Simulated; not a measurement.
Antifluorite Na2Te, relaxed with r2SCAN: 7 runs, each a construction of maximally localised Wannier functions. It is cubic, Fm-3m (No. 225); conventional cell a = 7.278 Å, 32.13 Å³ an atom. Te has 8 Na at 3.15 Å; Na has 4 Te at 3.15 Å. (Simulation; spin polarisation is off.)

```
Te Na
1.0
     0.00000    3.63908    3.63908
     3.63908    0.00000    3.63908
     3.63908    3.63908    0.00000
Te Na
1 2
Direct
  0.00000 0.00000 0.00000
  0.25000 0.25000 0.25000
  0.75000 0.75000 0.75000
```

Windows count from the top of the filled bands; a dash means that no such window was set (without an outer window there is no disentanglement). Rows marked drawn have settings drawn at random (some not listed).

```
functional  SCF mesh  trial orbitals  functions   mesh  window (eV)  frozen (eV)  settings  Ω total (Å²)  Ω invariant (Å²)  largest spread (Å²)  least projectability  interpolation miss of the model's filled bands (eV, to the nearest computed level)
       PBE     6×6×6      Te s, Te p          4  4×4×4            –            –    chosen          8.65              7.12                 2.16                  0.94                                                                               0.066
       PBE     6×6×6      Te s, Te p          4  6×6×6            –            –    chosen          9.16              7.62                 2.29                  0.93                                                                               0.017
       PBE     6×6×6            Te p          3  4×4×4            –            –    chosen          8.51              8.42                 2.84                  0.93                                                                               0.065
    r2SCAN     6×6×6            Te p          3  4×4×4            –            –    chosen          8.28              8.20                 2.76                  0.94                                                                               0.048
     HSE06     4×4×4      Te s, Te p          4  4×4×4            –            –    chosen          8.42              6.88                 2.10                  0.96                                                                                   –
```

Task: Estimate from these rows what the further settings give.
```csv
functional,SCF mesh,trial orbitals,functions,mesh,window (eV),frozen (eV),settings
r2SCAN,6×6×6,"Te s, Te p",4,4×4×4,–,–,chosen
PBE,6×6×6,"Te s, Te p",4,3×3×3,–,–,drawn
```

Result:
```csv
functional,SCF mesh,trial orbitals,functions,mesh,window (eV),frozen (eV),settings,Ω total (Å²),Ω invariant (Å²),largest spread (Å²),least projectability,"interpolation miss of the model's filled bands (eV, to the nearest computed level)"
r2SCAN,6×6×6,"Te s, Te p",4,4×4×4,–,–,chosen,8.40,6.87,2.10,0.96,0.049
PBE,6×6×6,"Te s, Te p",4,3×3×3,–,–,drawn,8.00,6.53,2.00,0.96,0.184
```

For Te s, Te p with PBE the spread goes 8.65 Å² (4×4×4), 9.16 Å² (6×6×6): finite differences on a coarse mesh understate it.

Spin-orbit coupling is left out, which matters wherever the heavy atoms make up the band edges.

Run times: 7 timed runs behind this (inputs of 3 atoms) needed 1.9 to 50 s of wall time each (median 2.9 s), on 4 threads of Arm Neoverse V1. Launch command: `dft run input.yaml --threads 4 --pin off --max-ram 3686MiB --backend cpu --events-out ev --progress --plain --runs-dir out`. The hosts were shared with other jobs. The program was a development build.
